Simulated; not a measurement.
# N started midway between two neighbours in α-quartz SiO2, 73 atoms, charge +1

All numbers come from an electronic-structure code (PAW, plane waves, no spin–orbit coupling) at the single k point (¼, ¼, ¼) without its symmetry partners. The atoms were relaxed with PBEsol in a fixed cell; other functionals are single points on those atoms unless said otherwise. The valence top and gap of the host come from its small cell on a dense mesh, with the band extrema sought between the mesh points, lined up by the mean potential, PBEsol gap 5.72 eV, HSE06 gap 7.67 eV. The charge correction uses an assumed dielectric constant of 4.5.

Relaxed structure:

```
CELL_PARAMETERS angstrom
9.90164 0.00000 0.00000
-4.95082 8.57507 0.00000
0.00000 0.00000 10.88588
ATOMIC_POSITIONS crystal
Si 0.23368 0.00220 0.16218
Si 0.23679 0.99395 0.66415
Si 0.23291 0.49692 0.16573
Si 0.22159 0.53992 0.70605
Si 0.71698 0.98444 0.16273
Si 0.74384 0.00605 0.66307
Si 0.74051 0.49661 0.16464
Si 0.74431 0.50075 0.66527
Si 0.98852 0.22613 0.31902
Si 0.00117 0.23677 0.83953
Si 0.00098 0.73720 0.32981
Si 0.00733 0.72969 0.83399
Si 0.50485 0.23038 0.32599
Si 0.50390 0.24093 0.83063
Si 0.49269 0.71953 0.33570
Si 0.51710 0.75860 0.84625
Si 0.27312 0.27233 0.99782
Si 0.24253 0.21710 0.47026
Si 0.27334 0.76978 0.00232
Si 0.26777 0.77115 0.49878
Si 0.75297 0.24900 0.00191
Si 0.77232 0.26756 0.49543
Si 0.77337 0.76396 0.99960
Si 0.76364 0.76099 0.49837
O 0.21020 0.13953 0.10413
O 0.18301 0.10092 0.58652
O 0.21440 0.63862 0.10954
O 0.19455 0.65002 0.61550
O 0.67740 0.11144 0.10438
O 0.71365 0.13815 0.60360
O 0.71325 0.62989 0.10376
O 0.71683 0.63642 0.60928
O 0.36929 0.06891 0.26721
O 0.36172 0.08431 0.77085
O 0.35173 0.55587 0.28275
O 0.36369 0.59977 0.79878
O 0.84471 0.06546 0.27090
O 0.88696 0.08389 0.76053
O 0.87338 0.57190 0.27074
O 0.87302 0.56738 0.77522
O 0.41967 0.28022 0.43201
O 0.43662 0.30256 0.93978
O 0.42330 0.77771 0.44682
O 0.44806 0.81861 0.95499
O 0.93320 0.29297 0.43321
O 0.91441 0.26352 0.95399
O 0.92558 0.79456 0.43532
O 0.93623 0.79177 0.94029
O 0.12003 0.18059 0.36207
O 0.14619 0.21882 0.88677
O 0.13800 0.71510 0.39202
O 0.14649 0.70269 0.88878
O 0.63859 0.20669 0.38951
O 0.63299 0.20387 0.88737
O 0.62690 0.69174 0.39464
O 0.64244 0.71093 0.89186
O 0.06459 0.35899 0.21382
O 0.06569 0.39259 0.75253
O 0.07251 0.87018 0.22383
O 0.07902 0.85642 0.72352
O 0.57623 0.36704 0.22441
O 0.57898 0.36899 0.72176
O 0.55980 0.84470 0.22419
O 0.58544 0.88188 0.73425
O 0.30037 0.43348 0.05840
O 0.31089 0.47039 0.59760
O 0.28516 0.92823 0.05214
O 0.31350 0.93839 0.55771
O 0.79358 0.41523 0.06086
O 0.80247 0.43025 0.55539
O 0.79225 0.92227 0.05982
O 0.78722 0.92268 0.55450
N 0.20405 0.34431 0.55836
```

Chemical potentials μ are those of reference phases of the elements at zero temperature by the same functional (the usual solids, diamond for C, grey Sn, and the molecules H2, N2, O2, F2, Cl2, Br2 and S8).

| functional | E(defect) − E(host) − Σ nμ + q·E_VBM (eV) | monopole (eV) | alignment (eV) | formation energy at E_F = VBM (eV) | moment (μB) | wall time, shared host |
| --- | --- | --- | --- | --- | --- | --- |
| PBEsol | 3.48 | 0.47 | -0.04 | 3.91 | 0 (no spin) | 55 s on NVIDIA H100 (relaxation) |
| HSE06 | 2.95 | 0.47 | -0.03 | 3.39 | 0 (no spin) | 30 s on NVIDIA H100 |

HSE06 one-electron levels near the gap (the ten most localised at most), from the host's valence top, not corrected for the charge's images:

```
level (eV)  spin  filling  atoms sharing it  element of the atom with most weight
     -0.14  both     2.00              26.7                                spread
     -0.11  both     2.00              31.9                                spread
     -0.07  both     2.00              29.8                                spread
     -0.04  both     2.00              31.0                                spread
      0.07  both     2.00              23.1                                spread
      0.10  both     2.00              24.9                                spread
      0.14  both     2.00              29.9                                spread
      0.18  both     2.00              27.1                                spread
      0.70  both     2.00               3.6                                     N
      3.73  both     0.00               2.4                                     N
```

All elements are taken at their own reference at once; growth conditions shift these energies, within the limits that competing phases set.

One k point and a cell of this size can leave errors of several tenths of an eV in such numbers.
